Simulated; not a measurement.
YbSi2Pd2: Si on a Yb site + Yb on a Si site

Computed with a plane-wave PAW code (scalar-relativistic, PAW set soft_2): PBEsol, no spin polarisation, 420 eV cutoff, k-mesh 3×3×3.

The relaxed host crystal (no gap at this level of theory):

```
Yb Pd Si
1.0
    -2.04425    2.04425    4.96343
     2.04425   -2.04425    4.96343
     2.04425    2.04425   -4.96343
Yb Pd Si
1 2 2
Direct
  0.00000 0.00000 0.00000
  0.75000 0.25000 0.50000
  0.25000 0.75000 0.50000
  0.38316 0.38316 0.00000
  0.61684 0.61684 0.00000
```

Supercell of 25 atoms, rows of the matrix [[0,-1,-2],[1,-1,1],[-2,0,-1]] times the cell vectors; Si on a Yb site at (0.000, 0.000, 0.000); Yb on a Si site at (1.383, -0.617, 1.000) in fractions of the cell above. Atoms are relaxed at the host's cell, from a start shaken by 0.03 Å near the defect.

Distances from the Si atom (Å), by shell of the perfect crystal:

```csv
shell,perfect crystal,"relaxed, charge 0"
8 Si,3.11,3.20 (2.93 to 3.45)
```

```json
{"charge": "0", "gap of the cell on the mesh (eV)": "0.00"}
```

Formation energy of the neutral defect: 6.44 eV; no atoms are exchanged with the outside, so it hangs on no chemical potential.

Caveats: 4f shell without a U, which puts 4f levels too near the Fermi level; small supercell, so energies and levels can be off by tenths of an eV; one random start near the defect, so other minima are possible.

Wall-clock times, where recorded: PBEsol single point (25 atoms), 7.5 s; PBEsol cell relaxation (2 runs, 5 atoms), 14 to 15 s each; PBEsol relaxation (25 atoms), 3.7 min. They ran on 8 threads of Arm Neoverse V1. Launch command: `dft run input.yaml --threads 8 --pin off --max-ram 14336MiB --backend cpu --events-out ev --progress --plain --runs-dir out`. This isn't a like-for-like benchmark. The machines were shared, and the program was a development build.
